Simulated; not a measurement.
BeCl2: computed DOS

Space group P-3m1 (No. 164). a = 3.268 Å, b = 3.268 Å, c = 6.760 Å, α = 90.00°, β = 90.00°, γ = 120.00°
```json
{"atom": "Be", "site": "1a", "symmetry": "-3m.", "x": "0.0000", "y": "0.0000", "z": "0.0000"}
{"atom": "Cl", "site": "2d", "symmetry": "3m.", "x": "0.3333", "y": "0.6667", "z": "0.1859"}
```

The runs use the primitive cell with vectors (3.268, 0.000, 0.000), (-1.634, 2.830, 0.000), (0.000, 0.000, 6.760) Å, to which the k mesh refers.

The structure comes from a relaxation in the same program, started in the CdI2 type, and has space group P-3m1. Whether it is a known phase or the ground state wasn't checked.

Theory: DFT, PBE, all-electron LAPW, scalar-relativistic.

The runs use a Γ-centred 13×13×7 k mesh, Fermi–Dirac smearing of 0.05 eV, basis error target 0.5 meV/atom, no spin polarisation.

(1) Which of the resolved shells contributes most in the top eV of the valence band?

(2) Tabulate the density of states.

Answers

(1) Cl 3p, with 98 % of all states there; Cl 3s follows with 0 %.

(2) States per eV and cell, averaged over 0.6 eV, from -5.3 to 5.9 eV, with energies (bin centres) from the valence-band top; empty bins are left out. The partial columns, the largest 3 alone, are projections on Löwdin-orthogonalised atomic shells (those that the program's projection atoms carry: the occupied ones and, for some elements, an empty d or f shell; other empty shells have no column), summed over atoms of an element. Weights on diffuse s and p shells depend on that basis and aren't pure angular character.
```csv
E (eV),total,Cl 3p,Be 2s,Cl 3s
-5.1,0.06,0.05,0.01,0.00
-4.5,1.76,1.38,0.31,0.04
-3.9,3.49,3.02,0.21,0.17
-3.3,1.01,0.94,0.01,0.01
-2.7,1.47,1.37,0.02,0.01
-2.1,2.85,2.69,0.01,0.01
-1.5,1.47,1.40,0.01,0.01
-0.9,4.11,4.03,0.01,0.01
-0.3,3.78,3.74,0.00,0.00
5.7,0.24,0.04,0.12,0.00
```

Cost: the run behind this (3 atoms in its input) took 34 s of wall time on one thread (processor not recorded). The program was a development build.
